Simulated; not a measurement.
A trial cell of CuNi, before relaxation:

```cif
data_structure
_symmetry_space_group_name_H-M 'P 1'
_symmetry_Int_Tables_number 1
_cell_length_a 2.5271
_cell_length_b 2.5271
_cell_length_c 3.5739
_cell_angle_alpha 90.000
_cell_angle_beta 90.000
_cell_angle_gamma 90.000
_cell_volume 22.82
loop_
_atom_site_label
_atom_site_type_symbol
_atom_site_fract_x
_atom_site_fract_y
_atom_site_fract_z
_atom_site_occupancy
Cu1 Cu 0.00000 0.00000 0.00000 1
Ni1 Ni 0.50000 0.50000 0.50000 1
```

Level of theory: DFT PBE, scalar-relativistic, plane waves, PAW. Cutoff 420 eV, Gaussian smearing, Γ-centred meshes. Cell and atoms relax on a converged mesh. In metals the finer mesh still leaves noise of several meV/atom or more. The steps can't lower the symmetry of their start. Collinear spin, starting moments Ni 2.0 μB.

A guess keeps its type if space group and coordination stay and the shape of the cell changes little (axis ratios within about 15 %, angles within 6°); the volume may change.

Problem. Does it keep its structure type, or change into something else?

Solution. It keeps its type. The symmetry stays P4/mmm (No. 123). The end has the CuAu (L1_0) type. The volume per atom shrinks by 0.7 %, from 11.4 to 11.3 Å³. The shortest distance goes from 2.53 Å (Cu–Ni, Cu–Cu and Ni–Ni) to 2.51 Å (Cu–Cu and Ni–Ni). The ratio c/a of the conventional cell changes by a factor of 1.02. Counting neighbours within 15 % of an atom's shortest distance, the start has Cu 12, Ni 12 and the end Cu 12, Ni 12.

The last run used collinear spin, a 22×22×16 mesh (in the run's order of axes) for its 2-atom cell and Gaussian smearing of 0.10 eV. Symmetry constrained the relaxation, so the result can be a saddle point.

Wall times with 2 atoms in the input, where recorded: PBE single point, 7.7 s; PBE cell relaxation, 9.1 min. They ran on one thread of Intel Xeon at 2.7 GHz. Launch command: `dft run input.yaml --threads 1 --pin off --max-ram 2560MiB --backend cpu --events-out ev --progress --plain --runs-dir out`. The times give a sense of scale, and aren't a controlled comparison. The hosts were shared, so the times are rough. The program was a development build.
